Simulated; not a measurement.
ZrTa$_{3}$Ge$_{4}$ (R3)

Computed with DFT PBE, scalar-relativistic, plane waves, PAW.

Cutoff 420 eV; k points 6×6×6 on the computed 8-atom cell (Γ-centred); Gaussian smearing, width 0.10 eV; no spin polarisation.

The structure is relaxed at this level of theory with its symmetry kept, and needn't be the ground state of this composition.

```
CELL_PARAMETERS angstrom
3.65358 2.10940 3.04907
-3.65358 2.10940 3.04907
0.00000 -4.21879 3.04907
ATOMIC_POSITIONS crystal
Zr 0.64300 0.64300 0.64300
Ta 0.86538 0.13621 0.35270
Ta 0.13621 0.35270 0.86538
Ta 0.35270 0.86538 0.13621
Ge 0.34704 0.34704 0.34704
Ge 0.15429 0.84752 0.65385
Ge 0.84752 0.65385 0.15429
Ge 0.65385 0.15429 0.84752
```

**Question.** Formation energy from the elements' standard states (uncorrected)?

**Answer.** -0.341 eV/atom.

**Question.** Kohn–Sham band gap?

**Answer.** none (metal).

**Question.** Density of states at the Fermi level?

**Answer.** 4.6 states/eV per cell.

**Question.** Orbital (Löwdin) character within 0.5 eV of the Fermi level?

**Answer.** Ta 5d 54 %, Ge 4p 24 %, Zr 4d 16 %.

**Question.** Bulk modulus?

**Answer.** 153 GPa.

**Question.** Its pressure derivative?

**Answer.** 4.4.

**Question.** Bader charge by site (e)?

**Answer.** Zr (1 in the cell) 1.26, Ta (3 in the cell) 0.71, Ge (1 in the cell) -0.79, Ge (3 in the cell) -0.86.

Spin-orbit coupling is left out, which matters for the bands of heavy elements.

The cell was found from a structure generator's guess, not taken from experiment. Löwdin shares on free-atom orbitals overweight diffuse shells.

Wall-clock times with 8 atoms in the input, where recorded: PBE cell relaxation (2 runs), 39 s to 3.3 min each; PBE single point, 6.6 min. They ran on one thread of Intel Xeon Platinum 8259CL (Skylake/Cascade Lake). Launch command: `dft run input.yaml --threads 1 --pin off --max-ram 2560MiB --backend cpu --events-out ev --progress --plain --runs-dir out`. This isn't a like-for-like benchmark. The hosts were shared, and the program was a development build.
